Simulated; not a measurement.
DyMgSb3: competing structures

These are results of DFT PBE, scalar-relativistic, plane waves, PAW, and for the lanthanide a 4f-in-core norm-conserving potential, in the program, not measurements. All cells share a 630 eV cutoff and Γ-centred k meshes spaced at most about 0.3 Å⁻¹ (about 0.25 or finer for metals, 2π included). No spin polarisation.

The zero of energy is the elements' standard structures at the same level; no fitted shifts are applied.

Temperature and zero-point effects are left out. Larger cells and other orderings weren't all tried, so the list isn't exhaustive. These runs have no spin–orbit coupling, which can matter for Sb.

Invented guesses were relaxed alike, and ends that match in structure were merged. ΔE counts from the first row. Coordination counts Sb atoms around Dy and Mg (those within 1.25 times the shortest such distance or 1.15 times the sum of covalent radii; a plus sign parts nearer from farther groups; the shortest distance is added where it is long for a bond). The ends were matched against large subsets of the Crystallography Open Database and the Materials Project, so a missing match doesn't prove that a structure is unreported.

```csv
#,reached from,type and space group,atoms,Å³/atom,coordination,ΔE (meV/atom),gap on mesh (eV),in databases
1,random cell,Pmmm (No. 47),5,29.0,"Dy 8, Mg 8 from 3.4 Å",0,0.00,no match
2,CsEuCl3 type (P4mm),P4mm (No. 99),5,36.4,"Dy 4, Mg 2+4",293,0.00,no match
3,SmCoO3 type (Pm-3m),"cubic perovskite, Pm-3m (No. 221)",5,30.3,"Dy 12, Mg 6",516,0.00,no match
4,ZnNi3N type (Pm-3m),"cubic perovskite, Pm-3m (No. 221)",5,37.9,"Dy 6, Mg 12 from 4.1 Å",620,0.00,no match
```

The lowest: Space group Pmmm (No. 47), orthorhombic, a = 4.272 Å, b = 4.290 Å, c = 7.901 Å. Dy has 4 Sb at 3.03 Å and 4 Sb at 3.26 Å; Mg is surrounded by 8 Sb at 3.37 Å; Sb on a site of symmetry mm2 has 1 Sb at 2.98 Å, 2 Dy at 3.26 Å, 2 Sb at 3.26 Å and 4 Mg at 3.37 Å; Sb on a site of symmetry mmm is surrounded by 4 Dy at 3.03 Å and 4 Sb at 3.26 Å. Its energy over the elements is −0.32 eV/atom. It lies below the elements, which doesn't yet make it stable against other compounds or structures. An observed structure of this formula, if there is one, may be missing.

```cif
data_structure
_symmetry_space_group_name_H-M 'Pmmm'
_symmetry_Int_Tables_number 47
_cell_length_a 4.2721
_cell_length_b 4.2901
_cell_length_c 7.9010
_cell_angle_alpha 90.000
_cell_angle_beta 90.000
_cell_angle_gamma 90.000
_cell_volume 144.81
loop_
_atom_site_label
_atom_site_type_symbol
_atom_site_symmetry_multiplicity
_atom_site_Wyckoff_symbol
_atom_site_fract_x
_atom_site_fract_y
_atom_site_fract_z
_atom_site_occupancy
Dy1 Dy 1 h 0.50000 0.50000 0.50000 1
Mg1 Mg 1 b 0.50000 0.00000 0.00000 1
Sb1 Sb 2 r 0.00000 0.50000 0.81132 1
Sb2 Sb 1 c 0.00000 0.00000 0.50000 1
```

The second: Space group P4mm (No. 99), tetragonal, a = 5.694 Å, c = 5.615 Å. Dy has 4 Sb at 3.07 Å; Mg is surrounded by 2 Sb at 2.79–2.82 Å and 4 Sb at 3.20 Å; Sb on a site of symmetry 4mm is surrounded by 2 Mg at 2.79–2.82 Å and 4 Sb at 3.14 Å; around Sb on a site of symmetry 2mm lie 2 Dy at 3.07 Å, 2 Sb at 3.14 Å and 2 Mg at 3.20 Å. Counting Sb atoms around Dy and Mg, the first has Dy 8, Mg 8 from 3.4 Å and the second has Dy 4, Mg 2+4. The first holds Sb–Sb pairs (shortest 2.98 Å); in the second the shortest Sb–Sb distance is 3.14 Å, near bonding range too. Cells relaxed within their symmetry can be saddle points.

```cif
data_structure
_symmetry_space_group_name_H-M 'P4mm'
_symmetry_Int_Tables_number 99
_cell_length_a 5.6937
_cell_length_b 5.6937
_cell_length_c 5.6153
_cell_angle_alpha 90.000
_cell_angle_beta 90.000
_cell_angle_gamma 90.000
_cell_volume 182.04
loop_
_atom_site_label
_atom_site_type_symbol
_atom_site_symmetry_multiplicity
_atom_site_Wyckoff_symbol
_atom_site_fract_x
_atom_site_fract_y
_atom_site_fract_z
_atom_site_occupancy
Dy1 Dy 1 a 0.00000 0.00000 0.12805 1
Mg1 Mg 1 b 0.50000 0.50000 0.59468 1
Sb1 Sb 1 b 0.50000 0.50000 0.09777 1
Sb2 Sb 2 c 0.00000 0.50000 0.33275 1
```

Some candidate types were left out of the draw beforehand, so a known form may be missing.

The lanthanide is trivalent by construction, without f bands, f moments or other valences. The reference runs of the other elements, and any phases without the lanthanide, used 420 eV, which shifts energies against them by under 10 meV/atom. The lanthanide's reference is the lowest of its hcp, dhcp and fcc cells.
